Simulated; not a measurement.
# Relaxing GeRh

All numbers below come from DFT PBE, scalar-relativistic, plane waves, PAW. Cutoff 420 eV, Γ-centred k mesh, Gaussian smearing, no spin polarisation in the final step.

The start puts GeRh on the wurtzite structure type (P6_3mc, No. 186), with Ge in place of Zn, Rh in place of O, at a guessed volume.

```yaml
crystal:
  lattice:
    - [3.55045, 0.00000, 0.00000]
    - [-1.77523, 3.07478, 0.00000]
    - [0.00000, 0.00000, 5.68593]
  atoms:
    - { symbol: Ge, position: [0.33333, 0.66667, 0.00000] }
    - { symbol: Ge, position: [0.66667, 0.33333, 0.50000] }
    - { symbol: Rh, position: [0.33333, 0.66667, 0.38210] }
    - { symbol: Rh, position: [0.66667, 0.33333, 0.88210] }
```

Cell and atoms relax at zero pressure; the relaxation can't lower the symmetry of the start. After a coarse first stage the cell is made exact in the group found at 0.06 Å.

Formation energies are uncorrected and refer to the elements' standard structures at the same level.

Question: Describe the relaxed structure.

Answer: It ends in P6_3/mmc (No. 194). Conventional cell: a = 4.245 Å, c = 4.930 Å. Ge is coordinated by 5 Rh at 2.45–2.46 Å; around Rh lie 5 Ge at 2.45–2.46 Å.

```
Ge Rh
1.0
     4.24460    0.00000    0.00000
    -2.12230    3.67593    0.00000
     0.00000    0.00000    4.92995
Ge Rh
2 2
Direct
  0.33333 0.66667 0.75000
  0.66667 0.33333 0.25000
  0.33333 0.66667 0.25000
  0.66667 0.33333 0.75000
```

Question: What are its volume, energy, density and gap?

Answer: The volume per atom is 19.23 Å³ and the density is 7.58 g/cm³. The energy over the elements is -0.12 eV/atom and the gap on the 12×12×10 mesh is 0 eV (a metal).

The final run used a 12×12×10 mesh on its 4-atom cell and 0.10 eV smearing. For metals, differences of a few meV/atom aren't resolved. Symmetry constrained the relaxation, so the result can be a saddle point. The steps took of the order of 2.5 core-minutes in all.